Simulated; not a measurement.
PbO-type GdBi

Computed with an electronic-structure code (plane waves, PAW, 420 eV cutoff): PBE+U (U_eff = 6 eV on Gd 4f), scalar-relativistic, collinear spin, Γ-centred 6×6×8 mesh, 0.05 eV Gaussian smearing. The datasets are the program's generated set soft_2.

```
CELL_PARAMETERS angstrom
5.81424 0.00000 0.00000
0.00000 5.81424 0.00000
0.00000 0.00000 3.52872
ATOMIC_POSITIONS crystal
Gd 0.50000 0.00000 0.50228
Gd 0.00000 0.50000 0.49772
Bi 0.00000 0.00000 0.00000
Bi 0.50000 0.50000 0.00000
```

This is a trial structure: such lanthanide and actinide compounds mostly take the rock-salt structure.

Magnetic state: ferromagnetic, site spin moments Gd 7.37; Bi -0.06 μB.

Q: Which orbitals carry the states at the Fermi level, and how many states are there?

A: Within 0.1 eV of it: Gd 5d 69 %, Bi 6p 24 % (shares among the projected shells; no valence p shell of Gd is among them). The density of states at the Fermi level is about 3 states/eV per cell, averaged over 0.3 eV.

Density of states (tetrahedra, averaged over 0.4 eV; states/eV per cell of 4 atoms; energy in eV from the Fermi level):

| E (eV) | DOS |
| --- | --- |
| -5.25 | 0.0 |
| -4.85 | 0.4 |
| -4.45 | 0.9 |
| -4.05 | 1.6 |
| -3.65 | 3.2 |
| -3.25 | 3.5 |
| -2.85 | 2.7 |
| -2.45 | 2.8 |
| -2.05 | 2.5 |
| -1.65 | 2.6 |
| -1.25 | 2.6 |
| -0.85 | 3.6 |
| -0.45 | 2.0 |
| -0.05 | 2.7 |
| 0.35 | 2.9 |
| 0.75 | 2.2 |
| 1.15 | 4.9 |
| 1.55 | 4.0 |
| 1.95 | 4.9 |
| 2.35 | 14.1 |
| 2.75 | 26.5 |
| 3.15 | 5.8 |
| 3.55 | 3.6 |
| 3.95 | 2.9 |
| 4.35 | 3.9 |
| 4.75 | 3.7 |
| 5.15 | 4.2 |
| 5.55 | 3.7 |
| 5.95 | 3.2 |

Scalar-relativistic only: spin–orbit splittings of the heavy atoms' levels are missing. The run wasn't fully tested for a lower electronic state. Site moments are of spin, integrated over atomic spheres. The moments were started parallel, and the real magnetic order may be another.

Time and hardware: the run behind this (4 atoms in its input, 2 SCF iterations) took 88 s of wall time on 2 threads of Arm Neoverse V2, with a peak memory of 1.6 GiB. The command was `dft run input.yaml --threads 2 --pin off --max-ram 2662MiB --backend cpu --events-out ev --progress --plain --runs-dir out`. The host was shared with other jobs. The program was a development build.
